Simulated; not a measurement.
Method: DFT PBE, scalar-relativistic, plane waves, PAW. All cells share a 420 eV cutoff and Γ-centred k meshes spaced at most about 0.3 Å⁻¹ (about 0.25 or finer for metals, 2π included). No spin polarisation.

Temperature and zero-point effects are left out.

Task: Which of these relaxed structures of Zn3S2O is the lowest in energy?
A.

```xyz
6
Lattice="-1.8437 1.8437 7.5798 1.8437 -1.8437 7.5798 1.8437 1.8437 -7.5798" Properties=species:S:1:pos:R:3 pbc="T T T"
Zn    0.0000    0.0000   10.4100
Zn    0.0000    0.0000    4.7496
Zn    0.0000    0.0000    0.0000
S     1.8437    0.0000    6.1624
S     1.8437    0.0000    1.4175
O     0.0000    1.8437    3.7899
```

B.

```xyz
6
Lattice="3.4519 0.0000 0.0000 -1.7259 2.9894 0.0000 0.0000 0.0000 8.3293" Properties=species:S:1:pos:R:3 pbc="T T T"
Zn    1.7259    0.9965    7.1662
Zn    0.0000    1.9929    1.1631
Zn    0.0000    0.0000    4.1646
S     1.7259    0.9965    2.6545
S     0.0000    1.9929    5.6748
O     0.0000    0.0000    0.0000
```

Result: A. The other, B, lies 0.30 eV/atom higher. Forms: A I-4m2; B P-3m1. Counting O or S atoms around Zn (for each partner element, those within 1.25 times its shortest distance or 1.15 times the sum of covalent radii, where it is the nearest in units of that sum or under 1.3): A has Zn 4; B has Zn 6. Both come from invented guesses.

Cells relaxed within their symmetry can be saddle points. Some candidate types were left out of the draw beforehand, so a known form may be missing.
